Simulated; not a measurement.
This trial cell of Be₂ZnSO₃ was written down by chemical analogy (P3m1, No. 156). Its size is a guess.

```
Be Zn S O
1.0
     2.80000    0.00000    0.00000
    -1.40000    2.42487    0.00000
     0.00000    0.00000   11.24000
Be Zn S O
2 1 1 3
Cartesian
  0.0000 1.6166 1.5174
  1.4000 0.8083 3.4507
  0.0000 0.0000 5.7549
  0.0000 1.6166 7.3510
  0.0000 1.6166 0.0000
  1.4000 0.8083 1.9108
  0.0000 0.0000 3.8553
```

Level of theory: DFT PBE, scalar-relativistic, plane waves, PAW. Cutoff 420 eV, Gaussian smearing, Γ-centred meshes. Cell and atoms relax first on a coarse mesh, the cell is then made exact in the group found at 0.06 to 0.08 Å, and last on a converged mesh; the steps can't lower the symmetry of their start. No spin polarisation.

A guess keeps its type if space group and coordination stay and the shape of the cell changes little (axis ratios within about 15 %, angles within 6°); the volume may change.

Task: Does this structure survive the relaxation?

Result: It doesn't keep its type. The symmetry stays P3m1 (No. 156). The volume per atom shrinks by 6.4 %, from 10.9 to 10.2 Å³. The shortest distance goes from 1.52 Å (Be–O) to 1.52 Å (S–O). The ratio c/a of the conventional cell changes by a factor of 1.00. Counting neighbours within 15 % of an atom's shortest distance, the start has Be 4, O 1/4, S 3, Zn 1 and the end Be 4, O 2/3/4, S 1, Zn 1. In detail, at the end Be on its first site is surrounded by 4 O at 1.65–1.69 Å; around Zn lies 1 O at 2.11 Å; S is surrounded by 1 O at 1.52 Å; O on its first site has 1 S at 1.52 Å and 1 Be at 1.69 Å; 3 more sites not described.

```xyz
7
Lattice="2.7383 0.0000 0.0000 -1.3691 2.3714 0.0000 0.0000 0.0000 10.9998" Properties=species:S:1:pos:R:3 pbc="T T T"
Be    0.0000    1.5809    1.0092
Be    1.3691    0.7905    3.2101
Zn    0.0000    0.0000    5.7963
S     0.0000    1.5809    8.8080
O     0.0000    1.5809   10.3236
O     1.3691    0.7905    1.4957
O     0.0000    0.0000    3.6876
```

Energies over the elements count from the elements' standard structures at the same level (O₂ as a molecule), with no fitted energy shifts.

Task: At what energy does it end?

Result: −1.60 eV/atom.

The last run used a 12×12×4 mesh (in the run's order of axes) for its 7-atom cell and Gaussian smearing of 0.10 eV. Weakly bound directions are ill-defined at this level, which has no dispersion term. The reference form of S is held partly by dispersion forces, which this level lacks. A later test with randomly moved atoms came back to the same energy, though modes that don't fit the test's cell weren't probed. Another cell of the same search, in Cm, lies 44 meV/atom lower, so this cell isn't the stable form at this level.

In counts of neighbours, a slash parts the counts of unlike sites.

Wall times with 7 atoms in the input, where recorded: PBE single point (2 runs), 13 to 14 s each; PBE cell relaxation (3 runs), 50 to 68 s each. They ran on one thread of Intel Xeon 6975P-C (Granite Rapids). Launch command: `dft run input.yaml --threads 1 --pin off --max-ram 2560MiB --backend cpu --events-out ev --progress --plain --runs-dir out`. The times give a sense of scale, and aren't a controlled comparison. The hosts were shared with other jobs. The program was a development build.
